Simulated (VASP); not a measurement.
# Si2Ge in VASP: further runs, part 3 of 3

VASP 6.6.1. The steps go on from the part before.

## 5. Single point, PBE (species swapped into a sheet of the MB2-top type)

Input file INCAR:

```
PREC = Accurate
ENCUT = 520
EDIFF = 1E-6
ISMEAR = 0
SIGMA = 0.1
LREAL = F
LASPH = T
NELM = 60
ALGO = Fast
ISIF = 2
LWAVE = F
LCHARG = F
LDIPOL = T
IDIPOL = 3
DIPOL = 0.5 0.5 0.291
GGA = PE
NBANDS = 18
```

Input file KPOINTS:

```
regular mesh
0
Gamma
  15 15 1
```

Input file POSCAR:

```
Si2Ge
1.0
    4.0017159692      0.0000000000      0.0000000000
   -2.0008579846      3.4655876881      0.0000000000
    0.0000000000      0.0000000000     25.3040380000
Si Ge
2 1
Direct
    0.3333333333      0.6666666667      0.2694334037
    0.6666666667      0.3333333333      0.2694334037
    0.0000000000      0.0000000000      0.3354596737
```

Potentials or basis: VASP PAW PBE potentials, release 64 (Si, Ge_d).

Launch:

```bash
$ cat potpaw_PBE.64/Si/POTCAR potpaw_PBE.64/Ge_d/POTCAR > POTCAR
$ mpirun -np 1 vasp_std > vasp.out
```

OUTCAR:

```text
PREC = Accurate
   ENCUT = 520
   EDIFF = 1E-6
   ISMEAR = 0
   LREAL = F
   LASPH = T
   NELM = 60
   ISIF = 2
   GGA = PE

 ion  position               nearest neighbor table
   1  0.333  0.667  0.269-   2 2.31   2 2.31   2 2.31   3 2.85   3 2.85   3 2.85
   2  0.667  0.333  0.269-   1 2.31   1 2.31   1 2.31   3 2.85   3 2.85   3 2.85
   3  0.000  0.000  0.335-   1 2.85   2 2.85   2 2.85   1 2.85   2 2.85   1 2.85

  LATTYP: Found a hexagonal cell.
 ALAT       =     4.0017159692
 C/A-ratio  =     6.3232968543

  Lattice vectors:

 A1 = (   4.0017159692,   0.0000000000,   0.0000000000)
 A2 = (  -2.0008579846,   3.4655876881,   0.0000000000)
 A3 = (   0.0000000000,   0.0000000000,  25.3040380000)

Analysis of symmetry for initial positions (statically):
=====================================================================
 Subroutine PRICEL returns:
 Original cell was already a primitive cell.

 Routine SETGRP: Setting up the symmetry group for a
 hexagonal supercell.

 Subroutine GETGRP returns: Found 12 space group operations
 (whereof 12 operations were pure point group operations)
 out of a pool of 24 trial point group operations.

The static configuration has the point symmetry C_6v.

Analysis of symmetry for dynamics (positions and initial velocities):
=====================================================================
 Subroutine PRICEL returns:
 Original cell was already a primitive cell.

 Routine SETGRP: Setting up the symmetry group for a
 hexagonal supercell.

 Subroutine GETGRP returns: Found 12 space group operations
 (whereof 12 operations were pure point group operations)
 out of a pool of 24 trial point group operations.

The dynamic configuration has the point symmetry C_6v.

 Subroutine INISYM returns: Found 12 space group operations
 (whereof 12 operations are pure point group operations),
 and found     1 'primitive' translations

----------------------------------------------------------------------------------------

                                     Primitive cell

  volume of cell :     350.9239
[... 121 lines left out ...]
   LRPA    =     F    only Hartree local field effects (RPA)
 non-spin polarized calculation
 RMM-DIIS sequential band-by-band and
 Gauss-broadening in eV      SIGMA  =   0.10
  energy-cutoff  :      520.00
  volume of cell :      350.92
 maximum number of plane-waves:      9503
 NGX is ok and might be reduce to    30
   NGX = 15   NGY = 15   NGZ = 95

 dipolmoment           0.000000      0.000000     -0.004642 electrons x Angstroem

 number of electron      22.0000010 magnetization

 dipolmoment           0.000000      0.000000      0.010669 electrons x Angstroem

 Free energy of the ion-electron system (eV)
  ---------------------------------------------------
  ext. energy  EPLUGINS =         0.00000000
  ---------------------------------------------------
  free energy    TOTEN  =       -13.18981811 eV

  energy without entropy =      -13.18548636  energy(sigma->0) =      -13.18765224

 E-fermi :  -2.7265     XC(G=0):  -2.2596

 val. band max:       -2.7781280802   @ k =   0.2000   0.2000   0.0000
 cond. band min:      -2.6262871314   @ k =   0.0667   0.0667   0.0000
 fundamental gap:      0.1518409488
 Fermi energy:        -2.7265452705

 k-point     1 :       0.0000    0.0000    0.0000
  band No.  band energies     occupation
      1     -27.2897      2.00000
      2     -27.2897      2.00000
      3     -27.2494      2.00000
      4     -27.2494      2.00000
      5     -27.2312      2.00000
      6     -15.1385      2.00000
[... 481 lines left out ...]
      5     -27.2280      2.00000
      6     -12.0306      2.00000
[... 10 lines left out ...]
     17       2.8893      0.00000
     18       4.3251      0.00000

 [... further k-points ...]

------------------------ aborting loop because EDIFF is reached ----------------------------------------

 vacuum level on the upper side and lower side of the slab       (xc-potential included)         0.062        -0.075

  FORCE on cell =-STRESS in cart. coord.  units (eV):
  Direction    XX          YY          ZZ          XY          YZ          ZX
  --------------------------------------------------------------------------------------
  -------------------------------------------------------------------------------------
  Total       -0.1249031     -0.1249031      0.2234611      0.0000000      0.0000000     -0.0000000
  in kB       -0.5702572     -0.5702572      1.0202332      0.0000000      0.0000000     -0.0000000
  external PRESSURE =      -0.0400938 kB  Pullay stress =       0.0000000 kB

 VOLUME and BASIS-vectors are now :
 -----------------------------------------------------------------------------
  energy-cutoff  :      520.00
  volume of cell :      350.92
      direct lattice vectors                 reciprocal lattice vectors
     4.001715969  0.000000000  0.000000000     0.249892798  0.144275674  0.000000000
    -2.000857985  3.465587688  0.000000000     0.000000000  0.288551348  0.000000000
     0.000000000  0.000000000 25.304038000     0.000000000  0.000000000  0.039519384

 POSITION                                       TOTAL-FORCE (eV/Angst)
 -----------------------------------------------------------------------------------
     -0.00000      2.31039      6.81775         0.000000     -0.000000     -0.069906
      2.00086      1.15520      6.81775        -0.000000      0.000000     -0.069906
      0.00000      0.00000      8.48848         0.000000     -0.000000      0.139813
 -----------------------------------------------------------------------------------
    total drift:                                0.000000      0.000000     -0.002153

  FREE ENERGIE OF THE ION-ELECTRON SYSTEM (eV)
  ---------------------------------------------------
  free  energy   TOTEN  =       -13.1898181121 eV

  energy  without entropy=      -13.1854863589  energy(sigma->0) =      -13.18765224

 vacuum level on the upper side and lower side of the slab         1.904         1.718
```

stdout:

```text
POSCAR found type information on POSCAR SiGe
 POSCAR found :  2 types and       3 ions
 scaLAPACK will be used
 LDA part: xc-table for (Slater+PW92), standard interpolation
 POSCAR, INCAR and KPOINTS ok, starting setup
 FFT: planning ... GRIDC
 FFT: planning ... GRID_SOFT
 FFT: planning ... GRID
 WAVECAR not read
 entering main loop
```

Wall time 4.7 min (1 thread of Intel Xeon Platinum 8259CL at 2.50GHz (Skylake/Cascade Lake), shared host); peak memory 0.51 GiB.

Results:

```
Free energy            : -13.1898 eV
Largest force          : 0.140 eV/Å
Band gap on the k mesh : none (metal or under the smearing width)
```

Forces on the atoms (eV/Å):
```
Si   0.000  0.000 -0.070
Si   0.000  0.000 -0.070
Ge   0.000  0.000  0.140
```

## 6. Single point, PBE (species swapped into a sheet of the MB2-top type)

Input file INCAR:

```
SYSTEM = Si2Ge
ALGO = Normal
DIPOL = 0.5 0.5 0.291
EDIFF = 1E-6
ENCUT = 520
GGA = PE
IDIPOL = 3
ISIF = 2
ISMEAR = 0
LASPH = .True.
LCHARG = .False.
LDIPOL = .True.
LREAL = .False.
LWAVE = .False.
NBANDS = 18
NELM = 100
PREC = Accurate
SIGMA = 0.1
```

Input file KPOINTS:

```
k-points
0
Gamma
  6 6 1
  0 0 0
```

Input file POSCAR:

```
Si2Ge
1.0
    4.2981777722      0.0000000000      0.0000000000
   -2.1490888861      3.7223311407      0.0000000000
    0.0000000000      0.0000000000     25.3040380000
Si Ge
2 1
Direct
    0.3333333333      0.6666666667      0.2794682648
    0.6666666667      0.3333333333      0.2794682648
    0.0000000000      0.0000000000      0.3153899514
```

Potentials or basis: VASP PAW PBE potentials, release 64 (Si, Ge_d).

Launch:

```bash
$ cat potpaw_PBE.64/Si/POTCAR potpaw_PBE.64/Ge_d/POTCAR > POTCAR
$ mpirun -np 1 vasp_std > vasp.out
```

Wall time 73 s (1 thread of Intel Xeon Platinum 8259CL at 2.50GHz (Skylake/Cascade Lake), shared host); peak memory 0.45 GiB.

The run converged. Its results:

| Quantity | Value |
| --- | --- |
| Free energy | -12.6976 eV |
| Largest force | 0.018 eV/Å |
| Band gap on the k mesh | none (metal or under the smearing width) |

Forces in eV/Å, atoms in the order of the input:
```
Si   0.000  0.000  0.009
Si   0.000  0.000  0.009
Ge   0.000  0.000 -0.018
```

Levels at points of the mesh, in eV from the Fermi level:
| k point | band 7 | band 8 | band 9 | band 10 | band 11 | band 12 | band 13 | band 14 | band 15 | band 16 |
| --- | --- | --- | --- | --- | --- | --- | --- | --- | --- | --- |
| (0.00, 0.00, 0.00) | -5.36 | -2.36 | -2.36 | -1.84 | -1.84 | -1.38 | -0.70 | 0.78 | 3.98 | 4.18 |
| (0.50, 0.00, 0.00) | -9.56 | -4.92 | -4.61 | -1.93 | -1.27 | 1.60 | 2.89 | 4.63 | 5.28 | 5.64 |

## 7. The runs side by side

```csv
k mesh,gap on the mesh (eV),largest force (eV/Å)
12 × 12 × 1,none,0.52
15 × 15 × 1,none,0.14
6 × 6 × 1,none,0.02
```

Alike in all rows: task single point; level PBE; potentials or basis VASP PAW PBE potentials, release 64 (Si, Ge_d); no spin polarisation; cell species swapped into a sheet of the MB2-top type; cutoff (eV) 520; smearing gaussian 0.1 eV.

Absolute energies hang on the potentials; compare differences alone.
